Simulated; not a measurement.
Input and command of a calculation (plane waves; scalar-relativistic PAW potentials unless the input names others):

```yaml
crystal:
  lattice:
    - [4.6464959756, 0.0, 0.0]
    - [-2.3232479878, 4.0239835535, 0.0]
    - [0.0, 0.0, 5.5141374979]
  atoms:
    - { symbol: Zr, position: [0.3333333333, 0.6666666667, 0.25] }
    - { symbol: Zr, position: [0.6666666667, 0.3333333333, 0.75] }
    - { symbol: Br, position: [0.3333333333, 0.6666666667, 0.75] }
    - { symbol: Br, position: [0.6666666667, 0.3333333333, 0.25] }
basis:
  ecutwfc: 420
kpoints:
  mp_grid: { grid: [12, 12, 8] }
hamiltonian:
  xc: pbe
scf:
  occupations: { method: gaussian, width: 0.1 }
  convergence: { dr2_threshold: 1.0e-14 }
  max_iter: 75
output:
  forces: true
  eigenvalues: true
  stress: true
```

```bash
dft run input.yaml --threads 1 --pin off --max-ram 2560MiB --backend cpu --events-out ev --progress --plain --runs-dir out
```

Abridged log:
```
Basis set: ecut = 420 eV, 2029 PW (Γ), exchange–correlation on 64×64×80 points (8 copies of the dense FFT grid, shifted against one another)
Bands: 23, of which v1, the nominal top of the filled ones, is band 19 counted from 1 (18 counted from 0)
Symmetry: 24 space group operations
k-points: 95 of 1152
SCF iter   1: F=—  HF=-13933.465027 eV  |F-HF|=—  |Δ(HF+E_count)|=         —  Δρ=6.45e-3  dr2=6.36e-2  ethr=1.77e-3  ⟨swp⟩=6.2  Hψ=10425  notcnv=0
SCF iter   2: F=—  HF=-13933.457071 eV  |F-HF|=—  |Δ(HF+E_count)|=   7.96e-3  Δρ=3.65e-3  dr2=1.95e-2  ethr=1.67e-4  ⟨swp⟩=1.3  Hψ=2993  notcnv=0
SCF iter   3: F=—  HF=-13933.455269 eV  |F-HF|=—  |Δ(HF+E_count)|=   1.80e-3  Δρ=7.75e-4  dr2=5.33e-4  ethr=5.14e-5  ⟨swp⟩=2.0  Hψ=3060  notcnv=0
SCF iter   4: F=—  HF=-13933.455520 eV  |F-HF|=—  |Δ(HF+E_count)|=   2.51e-4  Δρ=1.91e-4  dr2=5.83e-5  ethr=1.40e-6  ⟨swp⟩=2.0  Hψ=3240  notcnv=0
SCF iter   5: F=—  HF=-13933.455454 eV  |F-HF|=—  |Δ(HF+E_count)|=   6.57e-5  Δρ=5.52e-5  dr2=4.37e-6  ethr=1.54e-7  ⟨swp⟩=2.0  Hψ=3079  notcnv=0
SCF iter   6: F=—  HF=-13933.455456 eV  |F-HF|=—  |Δ(HF+E_count)|=   1.90e-6  Δρ=1.49e-5  dr2=3.47e-7  ethr=1.15e-8  ⟨swp⟩=2.3  Hψ=3258  notcnv=0
SCF iter   7: F=—  HF=-13933.455457 eV  |F-HF|=—  |Δ(HF+E_count)|=   6.24e-7  Δρ=3.78e-6  dr2=3.14e-8  ethr=9.14e-10  ⟨swp⟩=2.5  Hψ=3677  notcnv=0
SCF iter   8: F=—  HF=-13933.455457 eV  |F-HF|=—  |Δ(HF+E_count)|=  9.33e-10  Δρ=1.27e-6  dr2=3.86e-9  ethr=8.26e-11  ⟨swp⟩=2.4  Hψ=3127  notcnv=0
SCF iter   9: F=—  HF=-13933.455457 eV  |F-HF|=—  |Δ(HF+E_count)|=  1.24e-10  Δρ=3.39e-7  dr2=1.75e-10  ethr=1.02e-11  ⟨swp⟩=2.6  Hψ=3431  notcnv=0
SCF iter  10: F=—  HF=-13933.455457 eV  |F-HF|=—  |Δ(HF+E_count)|=  8.37e-11  Δρ=7.45e-8  dr2=4.97e-12  ethr=4.61e-13 (applied; sched 1.00e-12)  ⟨swp⟩=2.3  Hψ=3253  notcnv=0
SCF iter  11: F=—  HF=-13933.455457 eV  |F-HF|=—  |Δ(HF+E_count)|=  1.09e-11  Δρ=1.37e-8  dr2=1.65e-13  ethr=1.31e-14 (applied; sched 1.00e-12)  ⟨swp⟩=2.1  Hψ=3338  notcnv=0
SCF iter  12: F=-13933.455457 eV  HF=-13933.455457 eV  |F-HF|=1.82e-12  |Δ(HF+E_count)|=    0.00e0  Δρ=2.49e-9  dr2=4.78e-15  ethr=1.00e-12  ⟨swp⟩=2.9  Hψ=9240  notcnv=0
SCF 1 converged in 12 iterations: F = -13933.455457 eV  dr2 = 4.78e-15
SCF converged after 12 iterations
Free energy (F): -13933.455457 eV
Harris-Foulkes:  -13933.455457 eV  (|F-HF|=1.82e-12)
Internal energy: -13933.432747 eV  (E = F + TS)
E sigma→0 (E₀):  -13933.444102 eV
Entropy (-TS):   -0.022710 eV (-5.677 meV/atom)
Fermi energy:    10.891771 eV
--- Forces (eV/Å), atoms counted from 1 ---
  atom   1  Zr     0.00000000     0.00000000     0.00000000
  atom   2  Zr     0.00000000     0.00000000     0.00000000
  atom   3  Br     0.00000000     0.00000000     0.00000000
  atom   4  Br     0.00000000     0.00000000     0.00000000
--- Stress (GPa, compression-positive) ---
        0.000547       0.000000       0.000000
        0.000000       0.000547       0.000000
        0.000000       0.000000       0.001522
  P = ⅓ Tr σ = 0.0009 GPa (0.009 kbar)
```

One setting here is needlessly strict: a threshold far tighter than needed (scf.convergence.dr2_threshold: not typed → 1e-14). It leaves the result as it was and can only cost iterations: the run converged in 12 SCF iterations with an energy at zero smearing within 0.01 meV/atom of the reference's, pressure 0.00 GPa, largest force 0.000 eV/Å, no gap on the mesh. A reference run on usual settings, whose relaxation ended at this geometry, converged, and the end of its own relaxation has pressure 0.00 GPa, largest force 0.000 eV/Å, no gap on the mesh.

The run took 14 s on 1 thread of Arm Neoverse V2, with other jobs on the host, peak memory 0.45 GiB.